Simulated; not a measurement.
# Sr2LaNbO6: reading a single point

```
Sr La Nb O
1.0
     5.83705    0.00000    0.00000
     2.74681   -5.16563    0.00000
     0.00000    0.00000   15.69482
Sr La Nb O
2 1 1 6
Direct
  0.05599 0.03734 0.18969
  0.71518 0.69772 0.03645
  0.71852 0.70122 0.26899
  0.37883 0.37233 0.11566
  0.20103 0.21075 0.07222
  0.54105 0.53933 0.15572
  0.56075 0.05727 0.18707
  0.66536 0.19988 0.04177
  0.19477 0.68473 0.04269
  0.07169 0.55420 0.18843
```

The numbers come from plane-wave PAW DFT: PBE, collinear spin, 420 eV, 4×4×1 (shifted by 0, 0.5, 0 steps) k points, gaussian occupations (width 0.0173 eV). Nothing was relaxed.

No atom carries over 0.3 μB, and the net moment is 0.25 μB a cell; the state need not be the lowest.

Is it stable against the elements?

-2.09 eV an atom against the elements' usual phases (free molecules for gases, crystals otherwise, with no correction for O₂ or N₂), so it is bound against them; other compounds may still compete. Relaxing would lower it.

Is there a gap?

It is a metal, with about 5.1 states/eV a cell as the mean within 0.25 eV of the Fermi level, mostly O p (69 %).

Which atom feels the largest force, and which way?

The largest is on O6: 10.91 eV/Å, components (7.72, -4.70, 6.11). It makes 167° with the line to a nearest neighbour, Nb4 at 1.77 Å, pointing away from it.

What do density and ELF say about some of the short contacts?

Nb–O at 1.76 Å: least valence density 1.46 e/Å³ and ELF 0.30 there. La–O at 2.22 Å: least valence density 0.66 e/Å³ and ELF 0.31 there. Sr–O at 2.44 Å: least valence density 0.30 e/Å³ and ELF 0.15 there. These are pseudo-fields; inside the PAW spheres they differ from the all-electron ones.

Origin: a slab in vacuum, so it need not be a known compound. Caveats: the exchange-correlation potential is rough where the density is thin; correlation that this level lacks may open a gap in such a compound; the k mesh is coarse if the cell is a metal; atoms or cell far from equilibrium; stress is the mean over slab and vacuum; f levels without a U or exact exchange are poorly placed.

The run behind this (10 atoms in its input) took 48 s of wall time on 2 threads (processor not recorded). The program was a development build.
